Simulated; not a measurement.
**BaGe3 in the AuCu3-type structure**

Computed with an electronic-structure code (plane waves, PAW, 420 eV cutoff): PBE, scalar-relativistic, no spin polarisation, Γ-centred 8×8×8 mesh, 0.05 eV Gaussian smearing. The datasets are the program's generated set soft_2.

```yaml
crystal:
  lattice:
    - [4.63454, 0.00000, 0.00000]
    - [0.00000, 4.63454, 0.00000]
    - [0.00000, 0.00000, 4.63454]
  atoms:
    - { symbol: Ba, position: [0.00000, 0.00000, 0.00000] }
    - { symbol: Ge, position: [0.00000, 0.50000, 0.50000] }
    - { symbol: Ge, position: [0.50000, 0.50000, 0.00000] }
    - { symbol: Ge, position: [0.50000, 0.00000, 0.50000] }
```

The start was a prototype's sites filled with these elements, not a measured cell.

The geometry was relaxed with PBE and stays fixed; the gap of the first row includes a band path, the others are on their meshes. A negative pressure means that the level wants a smaller cell.

```json
{"level": "PBE", "k-mesh": "8×8×8", "gap (eV)": "metal", "P (GPa)": "0.0", "rough cost (core-min)": "–"}
{"level": "PBEsol", "k-mesh": "8×8×8", "gap (eV)": "metal", "P (GPa)": "-2.9", "rough cost (core-min)": "0.11"}
{"level": "LDA", "k-mesh": "8×8×8", "gap (eV)": "metal", "P (GPa)": "-4.2", "rough cost (core-min)": "0.11"}
```

Task: What do the gap and the pressure become under PBE with spin–orbit coupling (8×8×8)?

Result: Gap zero (metallic), pressure 0.0 GPa; cost of the order of 60 core-seconds.

Task: And under r²SCAN (8×8×8, 500 eV): gap, pressure?

Result: Gap zero (metallic), pressure -0.3 GPa; cost about 18 core-seconds.

**Reading the ladder.**

To first order a pressure P at this geometry moves the equilibrium volume by ΔV/V ≈ P/B0, with B0 = 47 GPa from PBE's equation of state: r²SCAN −0.30/46.5 = −0.7 %, about 24.7 Å³/atom; PBEsol −2.89/46.5 = −6.2 %, about 23.3 Å³/atom; LDA −4.20/46.5 = −9.0 %, about 22.6 Å³/atom (from 24.89). These are estimates, not relaxations, and those over 6 % overshoot where the cell shrinks, since it stiffens.

The pressures rise from LDA over PBEsol to PBE. The gradient terms favour an uneven density and so weaken the binding; PBEsol's are smaller than PBE's, and LDA has none.

Pressures are a third of the stress tensor's trace; costs are rough, on shared cores (Arm Neoverse V2).
